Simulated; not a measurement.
## Sn started on an O site and O started on a Sn site, 7.27 Å apart on the ideal sites in rutile SnO2, 72 atoms, charge 0

All numbers come from an electronic-structure code (PAW, plane waves, no spin–orbit coupling) at the single k point (¼, ¼, ¼) without its symmetry partners. The atoms were relaxed with PBEsol in a fixed cell; other functionals are single points on those atoms unless said otherwise. The valence top and gap of the host come from its small cell on a dense mesh, with the band extrema sought between the mesh points, lined up by the mean potential, PBEsol gap 0.92 eV, r²SCAN gap 1.68 eV.

Cell: a = 9.538 Å, b = 9.538 Å, c = 9.636 Å, α = 90.00°, β = 90.00°, γ = 90.00°.

Nearest atoms after relaxation, from the placed atom (for vacancies from the middle of the vacant sites): O at 2.03 Å, O at 2.04 Å, O at 2.16 Å, O at 2.78 Å, O at 2.78 Å, Sn at 2.92 Å, O at 2.96 Å, Sn at 3.04 Å.

Chemical potentials μ are those of reference phases of the elements at zero temperature by the same functional (the usual solids, diamond for C, grey Sn, and the molecules H2, N2, O2, F2, Cl2, Br2 and S8).

```tsv
functional	E(defect) − E(host) − Σ nμ + q·E_VBM (eV)	monopole (eV)	alignment (eV)	formation energy at E_F = VBM (eV)	moment (μB)	wall time, shared host
PBEsol	14.42	0.00	0.00	14.42	0 (no spin)	2.5 min on NVIDIA H100 (relaxation)
r²SCAN	16.50	0.00	0.00	16.50	0 (no spin)	22 s on NVIDIA H100
```

r²SCAN one-electron levels near the gap (the ten most localised at most), from the host's valence top:

| level (eV) | spin | filling | atoms sharing it | element of the atom with most weight |
| --- | --- | --- | --- | --- |
| -0.20 | both | 2.00 | 24.4 | spread |
| -0.06 | both | 2.00 | 17.3 | O |
| -0.01 | both | 2.00 | 5.6 | O |
| 0.11 | both | 2.00 | 5.5 | O |
| 0.15 | both | 2.00 | 3.9 | O |
| 0.23 | both | 2.00 | 5.9 | O |
| 0.51 | both | 2.00 | 2.7 | O |
| 0.70 | both | 2.00 | 2.2 | O |
| 1.88 | both | 2.00 | 2.1 | O |

The runs had no spin polarisation though PBEsol leaves holes or close levels at the Fermi level; a state of higher spin may be lower.

All elements are taken at their own reference at once; growth conditions shift these energies, within the limits that competing phases set.

One k point and a cell of this size can leave errors of several tenths of an eV in such numbers.
